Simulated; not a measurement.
# GePd2: the cost of one run

Method: DFT PBE, scalar-relativistic, plane waves, PAW.

## 1. The starting structure

It takes space group Fm-3m (No. 225, cubic). Conventional cell: a = 6.232 Å, b = 6.232 Å, c = 6.232 Å, α = 90.00°, β = 90.00°, γ = 90.00°. Around Ge (site symmetry m-3m) lie 8 Pd at 2.70 Å. Around Pd (site symmetry -43m) lie 4 Ge at 2.70 Å.

As a file:

```xyz
3
Lattice="0.0000 3.1161 3.1161 3.1161 0.0000 3.1161 3.1161 3.1161 0.0000" Properties=species:S:1:pos:R:3 pbc="T T T"
Ge    3.1161    3.1161    3.1161
Pd    1.5580    1.5580    1.5580
Pd    4.6741    4.6741    4.6741
```

Recipe of the guess: random cell by space group and Wyckoff sites (Fm-3m, No. 225). The dimensions are guesses.

## 2. The guess as it stands, on a coarse mesh

input.yaml reads:

```yaml
crystal:
  lattice:
    - [0.0, 3.11606939, 3.11606939]
    - [3.11606939, 0.0, 3.11606939]
    - [3.11606939, 3.11606939, 0.0]
  atoms:
    - { symbol: Ge, position: [0.5, 0.5, 0.5] }
    - { symbol: Pd, position: [0.25, 0.25, 0.25] }
    - { symbol: Pd, position: [0.75, 0.75, 0.75] }
basis:
  ecutwfc: 420
kpoints:
  mp_grid: { grid: [6, 6, 6] }
hamiltonian:
  xc: pbe
scf:
  occupations: { method: gaussian, width: 0.1 }
  lower_state_search: "off"
output:
  forces: true
  stress: true
  eigenvalues: true
```

The run is started by

```sh
> dft run input.yaml --threads 1 --pin off --max-ram 2560MiB --backend cpu --events-out ev --progress --plain --runs-dir out
```

What time and memory should one allow on 1 thread of Arm Neoverse V2, shared host?

About 1.9 s, with a peak of 0.31 GiB.
